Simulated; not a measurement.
Method: DFT PBE, scalar-relativistic, plane waves, PAW. All cells share a 420 eV cutoff and Γ-centred k meshes spaced at most about 0.3 Å⁻¹ (about 0.25 or finer for metals, 2π included). No spin polarisation.

Each guess is relaxed in cell and atoms at zero pressure, on a coarse mesh first where it starts far from rest and then on a converged one. The steps can't lower the symmetry of the start, but it can rise. Energies are static (0 K, no zero-point motion).

Two unrelaxed guesses for La₂F₃:

Guess 1.

```
La F
1.0
    -1.78552    1.78552    7.58971
     1.78552   -1.78552    7.58971
     1.78552    1.78552   -7.58971
La F
2 3
Direct
  0.88905 0.88905 0.00000
  0.11095 0.11095 0.00000
  0.50000 0.50000 0.00000
  0.30556 0.30556 0.00000
  0.69444 0.69444 0.00000
```

Guess 2.

```
La F
1.0
     4.59560    0.00000    0.00000
     0.00000    4.59560    0.00000
     0.00000    0.00000    4.59560
La F
2 3
Direct
  0.50000 0.50000 0.50000
  0.00000 0.00000 0.00000
  0.50000 0.00000 0.00000
  0.00000 0.50000 0.00000
  0.00000 0.00000 0.50000
```

Question: Do they relax into the same structure? If not, which is lower?

Answer: No. Guess 1 ends lower, by 201 meV/atom. Guess 1: I4/mmm at 19.4 Å³/atom → I4/mmm at 16.7 Å³/atom; Guess 2: Pm-3m at 19.4 Å³/atom → Pm-3m at 22.9 Å³/atom. Counting F atoms around La (those within 1.25 times the shortest such distance or 1.15 times the sum of covalent radii, 1.27 where that leaves under three; the shortest distance is added where it exceeds 1.18 times the sum of covalent radii; a slash parts the counts of unlike sites), the end of guess 1 has La 9 and the end of guess 2 has La 6/12 from 3.4 Å. End of guess 1. Conventional cell: a = 3.401 Å, c = 14.479 Å. La is surrounded by 5 F at 2.64–2.74 Å, 4 F at 2.95 Å and 5 La at 3.40–3.41 Å; F on a site of symmetry 4/mmm is surrounded by 2 F at 2.79 Å, 8 La at 2.95 Å and 4 F at 3.40 Å; around F on a site of symmetry 4mm lie 5 La at 2.64–2.74 Å, 5 F at 2.79–2.92 Å and 4 F at 3.40 Å. End of guess 2. Conventional cell: a = 4.854 Å. Around La on its first site lie 12 F at 3.43 Å; La on its second site is surrounded by 6 F at 2.43 Å; F has 2 La at 2.43 Å, 4 La at 3.43 Å and 8 F at 3.43 Å.

Ends held by symmetry can be saddle points. Neither end is the lowest form computed: that has the La2O3 (A sesquioxide) type, space group P-3m1 (No. 164) and lies 234 meV/atom below the better end. In I4/mmm, Pm-3m an odd number of electrons in the primitive cell allows no gap without spin; a larger cell or a magnetic state could open one. A magnetic state wasn't ruled out in cells without spin, among them I4/mmm, Pm-3m. Some types were kept out of the candidates beforehand, so the set may lack a known form.
